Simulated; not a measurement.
# How the conductance of Cu/BN/Ni changes with thickness, part 4 of 8

Aim: the conductance of Cu/BN/Ni junctions as the barrier thickens. The lower electrode is Cu fcc(111), the upper one Ni fcc(111); the barrier is BN wurtzite(0001) (whole bilayers). In the first transport cell, after relaxation, the nearest pair of electrode and barrier is Cu–N at 2.00 Å, along the normal, at the lower face and Ni–N at 2.24 Å, along the normal, at the upper one. All share a net of side 2.567 Å, which strains the lower electrode by +0.0 %, the upper one by +3.1 % and the barrier by +0.3 %, against typed lattice constants near PBE's. The first steps treat the bulk electrodes alone.

PBE DFT, plane waves, PAW files (the session's first sound run).

So far. Step 4 (Relaxing the interfaces): The largest force component on a free atom ends at 0.031 eV/Å. The work functions of the outer faces are 4.81 and 4.94 eV.

## (5) Transmission over a wide range of energy (continued)

Level of this step: PBE DFT, plane waves, PAW files; ballistic transmission by layer matching between semi-infinite leads.

Each spin. Table of transmission, zone mean by energy, zero at the Fermi level:

```
energy (eV)  transmission, up  transmission, down
      -2.50            0.0547              0.0513
      -2.30            0.0492              0.0577
      -2.20            0.0343              0.0452
      -2.00            0.0564               0.114
      -1.80            0.0443              0.0759
      -1.60            0.0218              0.0490
      -1.50            0.0279              0.0230
      -1.40            0.0499              0.0221
      -1.30            0.0431              0.0192
      -1.10            0.0439              0.0194
      -0.90            0.0525              0.0505
      -0.80            0.0475              0.0376
      -0.70            0.0738              0.0355
      -0.60            0.0634              0.0219
      -0.40            0.0277              0.0232
      -0.30            0.0238              0.0236
      -0.10            0.0170              0.0202
       0.00            0.0141              0.0201
       0.10            0.0109              0.0139
       0.30           0.00695             0.00807
       0.40           0.00613             0.00676
       0.60           0.00453             0.00489
       0.80           0.00302             0.00320
       0.90           0.00216             0.00228
       1.10           0.00170             0.00176
       1.30           0.00133             0.00137
       1.50           0.00116             0.00117
       1.60           0.00111             0.00110
       1.80           0.00103             0.00101
       2.00           0.00108             0.00106
       2.20            8.5e-4              8.4e-4
       2.30            8.5e-4              8.4e-4
       2.50            8.5e-4              8.5e-4
```

Each spin. Open channels, zone mean against energy, zero at the Fermi level:

```
energy (eV)  lower lead, up  upper lead, up  lower lead, down  upper lead, down
      -2.50            1.49            1.69              1.49              1.03
      -2.30            1.75            1.85              1.75              1.14
      -2.10            1.76            1.58              1.76              1.49
      -1.90            1.74            1.44              1.74              1.62
      -1.70            1.94            1.36              1.94              1.59
      -1.50           0.948            1.57             0.948              1.48
      -1.30           0.577            1.77             0.577              1.31
      -1.10           0.614            1.72             0.614              1.33
      -0.90           0.676            1.70             0.676              1.55
      -0.70           0.713            2.24             0.713              1.71
      -0.50           0.694           0.809             0.694              1.47
      -0.30           0.806           0.586             0.806              1.53
      -0.10           0.806           0.623             0.806              1.62
       0.00           0.806           0.698             0.806              1.79
       0.10           0.806           0.716             0.806              2.01
       0.30           0.787           0.713             0.787              1.16
       0.50           0.787            0.75             0.787             0.657
       0.70           0.880           0.824             0.880             0.731
       0.90           0.843           0.824             0.843              0.75
       1.10           0.843           0.824             0.843             0.731
       1.30           0.824           0.824             0.824             0.824
       1.50           0.815           0.843             0.815             0.824
       1.70           0.815           0.880             0.815             0.806
       1.90           0.815           0.880             0.815             0.824
       2.10           0.815           0.880             0.815             0.880
       2.30           0.741           0.843             0.741             0.889
       2.50           0.741           0.833             0.741             0.852
```

Transmission over k1 and k2. At 0.0000 eV from the Fermi level, spin up.

Values, 12 rows by 16 columns, each cell a mean:
```
0.003 0.003 0.003 0.004 0.002 0.002 0.003 0.003 0.004 0.003 0.000 0.000 0.000 0.000 0.000 0.000
0.000 0.003 0.006 0.005 0.002 0.001 0.002 0.003 0.005 0.004 0.001 0.000 0.000 0.000 0.000 0.000
0.000 0.002 0.004 0.001 0.005 0.016 0.023 0.017 0.006 0.003 0.003 0.001 0.000 0.000 0.000 0.000
0.000 0.002 0.003 0.003 0.022 0.059 0.090 0.091 0.060 0.024 0.004 0.002 0.002 0.000 0.000 0.000
0.002 0.003 0.004 0.004 0.030 0.094 0.108 0.053 0.085 0.094 0.056 0.012 0.003 0.004 0.001 0.001
0.002 0.004 0.005 0.003 0.015 0.073 0.104 0.012 0.003 0.045 0.105 0.045 0.007 0.004 0.005 0.004
0.003 0.002 0.002 0.004 0.003 0.021 0.081 0.086 0.039 0.037 0.097 0.084 0.023 0.003 0.005 0.002
0.000 0.000 0.000 0.002 0.003 0.003 0.019 0.061 0.099 0.104 0.111 0.073 0.025 0.003 0.003 0.002
0.000 0.000 0.000 0.000 0.000 0.002 0.002 0.003 0.014 0.031 0.036 0.023 0.007 0.001 0.004 0.001
0.000 0.000 0.000 0.000 0.000 0.000 0.003 0.005 0.003 0.003 0.003 0.002 0.001 0.003 0.006 0.003
0.001 0.000 0.000 0.000 0.000 0.000 0.000 0.002 0.005 0.005 0.004 0.003 0.003 0.005 0.004 0.002
0.002 0.002 0.000 0.000 0.000 0.000 0.000 0.004 0.001 0.003 0.001 0.000 0.000 0.001 0.001 0.004
```
Columns: k1 (b1) from -0.5 to 0.444; rows upwards: k2 (b2) from -0.5 to 0.444.

Open channels of the lower lead, spin up over k1 and k2. At 0.0000 eV from the Fermi level, spin up.

Ten even steps from '_' (0.00) to '@' (1.00):
```
@@@@@@@@@@@@@@@@@@@@@@______________
@@@@@@@@@@@@@@@@@@@@@@@@____________
@@@@@@@@@@@@@@@@@@@@@@@@@@__________
@@@@@@@@@@@@@@@@@@@@@@@@@@@@________
@@@@@@@@@@@@@@@@@@@@@@@@@@@@@@______
@@@@@@@@@@@@@@@@@@@@@@@@@@@@@@@@____
@@@@@@@@@@@@@@@@@@@@@@@@@@@@@@@@@@__
@@@@@@@@@@@@@@@@____@@@@@@@@@@@@@@@@
@@@@@@@@@@@@@@@@______@@@@@@@@@@@@@@
@@@@@@@@@@@@@@@@@@____@@@@@@@@@@@@@@
@@__@@@@@@@@@@@@@@@@@@@@@@@@@@@@@@@@
@@____@@@@@@@@@@@@@@@@@@@@@@@@@@@@@@
@@______@@@@@@@@@@@@@@@@@@@@@@@@@@@@
@@________@@@@@@@@@@@@@@@@@@@@@@@@@@
@@__________@@@@@@@@@@@@@@@@@@@@@@@@
@@____________@@@@@@@@@@@@@@@@@@@@@@
@@______________@@@@@@@@@@@@@@@@@@@@
@@@@@@@@@@@@@@@@@@@@@@@@@@@@@@@@@@@@
```
Columns: k1 (b1) from -0.5 to 0.444; rows upwards: k2 (b2) from -0.5 to 0.444.

Open channels of the upper lead, spin up over k1 and k2. At 0.0000 eV from the Fermi level, spin up.

Values, 12 rows by 16 columns, each cell a mean:
```
0.70 1.00 1.00 1.00 0.63 0.78 1.00 1.00 1.00 0.78 0.00 0.00 0.00 0.00 0.00 0.00
0.11 1.00 1.00 1.00 1.00 1.00 1.00 1.00 1.00 0.93 0.44 0.00 0.00 0.00 0.00 0.00
0.07 0.74 1.00 1.00 1.00 1.00 1.00 1.00 1.00 1.00 1.00 0.56 0.00 0.00 0.00 0.00
0.07 0.74 1.00 1.00 1.00 1.00 1.00 1.00 1.00 1.00 1.00 0.85 0.67 0.22 0.00 0.00
0.41 1.00 1.00 1.00 1.00 1.00 1.00 1.00 1.00 1.00 1.00 1.00 1.00 1.00 0.48 0.33
1.00 1.00 1.00 1.00 1.00 1.00 1.00 1.00 1.00 1.00 1.00 1.00 1.00 1.00 1.00 1.00
0.67 0.67 0.78 1.00 1.00 1.00 1.00 1.00 1.00 1.00 1.00 1.00 1.00 1.00 1.00 1.00
0.00 0.00 0.11 0.63 1.00 1.00 1.00 1.00 1.00 1.00 1.00 1.00 1.00 1.00 1.00 1.00
0.00 0.00 0.00 0.00 0.00 0.67 1.00 1.00 1.00 1.00 1.00 1.00 1.00 1.00 1.00 0.41
0.00 0.00 0.00 0.00 0.00 0.22 0.85 1.00 1.00 1.00 1.00 1.00 1.00 1.00 1.00 1.00
0.30 0.00 0.00 0.00 0.00 0.00 0.00 0.89 1.00 1.00 1.00 0.85 0.85 1.00 1.00 1.00
0.96 0.52 0.00 0.00 0.00 0.00 0.00 0.89 1.00 0.85 0.33 0.19 0.19 0.33 0.33 0.93
```
Columns: k1 (b1) from -0.5 to 0.444; rows upwards: k2 (b2) from -0.5 to 0.444.

Transmission over k1 and k2. At 0.0000 eV from the Fermi level, spin dn.

Ten even steps from '0' (0.000) to '9' (0.154):
```
000000000000000000
500000000005000000
000000000000000000
000000000000000000
000001232100000000
000002688620000000
500003895983000050
000002850058200000
000001690009610000
000000285005820000
505000038959830000
000000002688620000
000000000123210000
000000000000000000
000000000000000000
500000050000000000
000000000000000000
005000050005000050
```
Columns: k1 (b1) from -0.5 to 0.444; rows upwards: k2 (b2) from -0.5 to 0.444.

Open channels of the lower lead, spin down over k1 and k2. At 0.0000 eV from the Fermi level, spin dn.

Ten even steps from '_' (0.00) to '@' (1.00):
```
@@@@@@@@@@@@@@@@@@@@@@______________
@@@@@@@@@@@@@@@@@@@@@@@@____________
@@@@@@@@@@@@@@@@@@@@@@@@@@__________
@@@@@@@@@@@@@@@@@@@@@@@@@@@@________
@@@@@@@@@@@@@@@@@@@@@@@@@@@@@@______
@@@@@@@@@@@@@@@@@@@@@@@@@@@@@@@@____
@@@@@@@@@@@@@@@@@@@@@@@@@@@@@@@@@@__
@@@@@@@@@@@@@@@@____@@@@@@@@@@@@@@@@
@@@@@@@@@@@@@@@@______@@@@@@@@@@@@@@
@@@@@@@@@@@@@@@@@@____@@@@@@@@@@@@@@
@@__@@@@@@@@@@@@@@@@@@@@@@@@@@@@@@@@
@@____@@@@@@@@@@@@@@@@@@@@@@@@@@@@@@
@@______@@@@@@@@@@@@@@@@@@@@@@@@@@@@
@@________@@@@@@@@@@@@@@@@@@@@@@@@@@
@@__________@@@@@@@@@@@@@@@@@@@@@@@@
@@____________@@@@@@@@@@@@@@@@@@@@@@
@@______________@@@@@@@@@@@@@@@@@@@@
@@@@@@@@@@@@@@@@@@@@@@@@@@@@@@@@@@@@
```
Columns: k1 (b1) from -0.5 to 0.444; rows upwards: k2 (b2) from -0.5 to 0.444.

Spin density in the ca plane at fractional y = 0.667, with atoms of Cu and B and N and Ni within 0.2 Å of it.

Ten even steps from '0' (-0.20 × 1e-2 e/Å³) to '9' (1.85 × 1e-2 e/Å³), each cell a mean:
```
00000000000000000000000000000000000000000000
00000000000000000000000000000000000000000000
00000000000000000000000000000000000011011001
00000000000000000000000000101000011111112114
00000000000000000000000001111100011122223119
00000000000000000000000011111100011122224119
00000000000000000000000000101000011111112114
00000000000000000000000000000000000111011001
```
Columns run along c (16.0 Å, from fractional 0.28 to 0.56 of the cell), rows up along a (2.6 Å). Atoms in or near the plane, at fractional coordinates: Cu at (0.31, 0.33), B at (0.42, 0.33), N at (0.45, 0.33), B at (0.50, 0.33), N at (0.52, 0.33).

Valence density in the ca plane at fractional y = 0.667, with atoms of Cu and B and N and Ni within 0.2 Å of it. It is the smooth field of the valence electrons, not physical close to the nuclei.

Ten steps, logarithmic in the rise over the least value, from '0' (0 e/Å³) to '9' (37 e/Å³), each cell a mean:
```
22100011100122100011100000001232101321000000
22100011100122100011100000001232101221000000
12110122100112100122100122100121001111012210
12111244210012111343211466310000000000025752
11112344310011112444212699510000000000048973
11112444310011122454212699510000000000048983
12111244210012111343211476310000000000025752
12110122100122100122100132100111001111012320
```
Columns run along c (16.0 Å, from fractional 0.41 to 0.69 of the cell), rows up along a (2.6 Å). Atoms in or near the plane, at fractional coordinates: B at (0.42, 0.33), N at (0.45, 0.33), B at (0.50, 0.33), N at (0.52, 0.33), Ni at (0.56, 0.33), Ni at (0.67, 0.33).

Electrostatic potential energy in the ca plane at fractional y = 0.667, with atoms of Cu and B and N and Ni within 0.2 Å of it. With pseudopotentials it is smooth inside the atoms' cores, unlike the true potential.

Values in eV, 5 rows by 16 columns, each cell a mean:
```
  7  13   7   7   6  10   9   4  11  12   2  -1   1  -1  12  11
  6  10   5   9   7   6   6   6   3   3   6   4   7   5   4   2
-20  -7 -31   8  -7 -21 -24  -5 -24 -28  12  12  13  12 -22 -29
-27 -12 -40   7 -12 -27 -32  -8 -28 -32  12  13  13  12 -26 -34
  1   7  -1  10   5   0   0   5  -4  -6   9   8   9   7  -2  -7
```
Columns run along c (16.0 Å, from fractional 0.41 to 0.69 of the cell; values clipped at the 3rd and 97th percentile), rows up along a (2.6 Å). Atoms in or near the plane, at fractional coordinates: B at (0.42, 0.33), N at (0.45, 0.33), B at (0.50, 0.33), N at (0.52, 0.33), Ni at (0.56, 0.33), Ni at (0.67, 0.33).

At the Fermi level the transmission is 0.014 (up) and 0.020 (down), as a zone mean for one spin on this coarse mesh. At the Fermi level the layers of this cell's barrier hold from 0.0076 to 0.099 states an eV and atom. In the worse lead the potential repeats within 24.9 meV, which the program lets pass.

Wall times in the study that this comes from, which may hold more runs than are used here (cutoff 420 eV), all on 4 threads of Arm Neoverse V2, shared host:

| run | level | formula | atoms | k-mesh | wall time |
| --- | --- | --- | --- | --- | --- |
| cell relaxation | PBE | Cu | 3 | 18×18×5 | 7.3 s |
| cell relaxation | PBE, spin-polarised | Ni | 3 | 18×18×5 | 19 s |
| relaxation of atoms | PBE, spin-polarised | CuNiBN | 16 | 12×12×1 | 2.2 min |
| SCF, transmission and DOS | PBE, spin-polarised | Cu4Ni5B2N2 | 26 | 12×12×1 | 6 min |
| SCF and transmission | PBE, spin-polarised | Cu4Ni5BN | 22 | 12×12×1 | 6 min |
| SCF and transmission | PBE, spin-polarised | Cu4Ni5B2N2 | 26 | 12×12×1 | 6.6 min |
| SCF and transmission | PBE, spin-polarised | Cu4Ni5B3N3 | 30 | 12×12×1 | 8 min |
| SCF and transmission | PBE, spin-polarised | Cu4Ni5B4N4 | 34 | 12×12×1 | 9.2 min |
| SCF and transmission | PBE, spin-polarised | Cu4Ni5B5N5 | 38 | 12×12×1 | 10 min |

(Continued in part 5 of 8.)

[Logs are printed without paths, hosts, clocks, repeated set-up lines and the standing remarks that a program may print on its own settings, such as how far it seeks lower states.]

[Hosts, paths, dates, database ids (printed as entryN), source tags and the programs' standing remarks are cut or masked in the printed files.]
